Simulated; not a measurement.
Computed with an electronic-structure code, DFT PBE, scalar-relativistic, plane waves, PAW. All cells share a 420 eV cutoff and Γ-centred k meshes spaced about 0.3 Å⁻¹ or finer (0.25 for metals, 2π included). No spin polarisation in the final relaxations.

Temperature and zero-point effects are left out. All come from trial cells, and lower structures may exist.

Question: These unrelaxed guesses for AlRu4 are each relaxed within their symmetry. Order them by the energy at which they end, lowest first.
A.

```cif
data_structure
_symmetry_space_group_name_H-M 'P-3m1'
_symmetry_Int_Tables_number 164
_cell_length_a 2.7000
_cell_length_b 2.7000
_cell_length_c 10.4500
_cell_angle_alpha 90.000
_cell_angle_beta 90.000
_cell_angle_gamma 120.000
_cell_volume 65.97
loop_
_atom_site_label
_atom_site_type_symbol
_atom_site_symmetry_multiplicity
_atom_site_Wyckoff_symbol
_atom_site_fract_x
_atom_site_fract_y
_atom_site_fract_z
_atom_site_occupancy
Al1 Al 1 a 0.00000 0.00000 0.00000 1
Ru1 Ru 2 d 0.33333 0.66667 0.20000 1
Ru2 Ru 2 d 0.66667 0.33333 0.40000 1
```

B.

```cif
data_structure
_symmetry_space_group_name_H-M 'I4/m'
_symmetry_Int_Tables_number 87
_cell_length_a 5.9320
_cell_length_b 5.9320
_cell_length_c 3.7520
_cell_angle_alpha 90.000
_cell_angle_beta 90.000
_cell_angle_gamma 90.000
_cell_volume 132.03
loop_
_atom_site_label
_atom_site_type_symbol
_atom_site_symmetry_multiplicity
_atom_site_Wyckoff_symbol
_atom_site_fract_x
_atom_site_fract_y
_atom_site_fract_z
_atom_site_occupancy
Al1 Al 2 a 0.00000 0.00000 0.00000 1
Ru1 Ru 8 h 0.20000 0.40000 0.00000 1
```

C.

```cif
data_structure
_symmetry_space_group_name_H-M 'P2_1/m'
_symmetry_Int_Tables_number 11
_cell_length_a 4.6420
_cell_length_b 4.2450
_cell_length_c 7.0910
_cell_angle_alpha 90.000
_cell_angle_beta 109.107
_cell_angle_gamma 90.000
_cell_volume 132.03
loop_
_atom_site_label
_atom_site_type_symbol
_atom_site_symmetry_multiplicity
_atom_site_Wyckoff_symbol
_atom_site_fract_x
_atom_site_fract_y
_atom_site_fract_z
_atom_site_occupancy
Al1 Al 2 e 0.26670 0.75000 0.20000 1
Ru1 Ru 2 e 0.13330 0.25000 0.60000 1
Ru2 Ru 2 e 0.53330 0.25000 0.40000 1
Ru3 Ru 2 e 0.06670 0.75000 0.80000 1
Ru4 Ru 2 e 0.33330 0.25000 0.00000 1
```

Answer: A (ends in P-3m1, 0 meV/atom), C (ends in P2_1/m, 28 meV/atom), B (ends in I4/m, 47 meV/atom).

With atoms moved at random, P-3m1 came back. Without a clear test, and held by symmetry: P2_1/m and I4/m. Some structure types and database cells were kept out of the candidates from the start, so a known form may be missing.

Timing: 6 of the runs behind this (PBE cell relaxation; inputs of 5 to 10 atoms) needed 11 s to 6.6 min of wall time each (median 54 s), on one thread of Arm Neoverse V2. Launch command: `dft run input.yaml --threads 1 --pin off --max-ram 2560MiB --backend cpu --events-out ev --progress --plain --runs-dir out`. The hosts were shared, and the program was a development build.
